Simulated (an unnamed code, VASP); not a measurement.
## BP: VASP beside the unnamed code

```
B P
1.0
     3.19081    0.00000    0.00000
    -1.59541    2.76333    0.00000
     0.00000    0.00000    5.29537
B P
2 2
Direct
  0.33333 0.66667 0.00043
  0.66667 0.33333 0.50043
  0.33333 0.66667 0.37457
  0.66667 0.33333 0.87457
```

The cell was built by a generator and needn't be a form met in nature.

Alike in both runs: task single point; functional PBE; k mesh 6 × 6 × 4; no spin polarisation.

```csv
,VASP,unnamed code
version,VASP 6.6.1,unnamed code
potentials or method,"VASP PAW PBE potentials, release 64 (B, P)","plane waves, PAW"
plane-wave cutoff (eV),520,420
occupations,"gaussian, width 0.01 eV",fixed
valence electrons in the cell,16,16
```

VASP gave:

```
gap on the k mesh at the Fermi level (eV)       : 1.03
pressure (GPa)                                  : 1.1
largest component of the traceless stress (GPa) : 0.46
rms of the force components (eV/Å)              : 0.008
```

Question: Estimate the unnamed code's values.

Answer: gap on the k mesh at the Fermi level (eV): 1.04; pressure (GPa): 1.3; largest component of the traceless stress (GPa): 0.45; rms of the force components (eV/Å): 0.008.

Atom by atom the forces differ by 0.001 eV/Å (rms over components).

A k mesh can miss the band edges. A hybrid or GW would open this gap; PBE tends to underestimate it.

Run times:

|  | VASP | unnamed code |
| --- | --- | --- |
| wall time | not given | 0.64 s |
| run on | 1 core | 4 threads |
| processor | Intel Xeon Platinum 8488C (Sapphire Rapids) | not recorded |
| launch command | `mpirun -np 1 vasp_std > vasp.out` | `dft run input.yaml --threads 4 --pin off --max-ram 3686MiB --backend cpu --events-out ev --progress --plain --runs-dir out` |

Each time is that of a single run on a shared host, so it is rough. A run may also have computed things that aren't shown. The unnamed code was a development build.
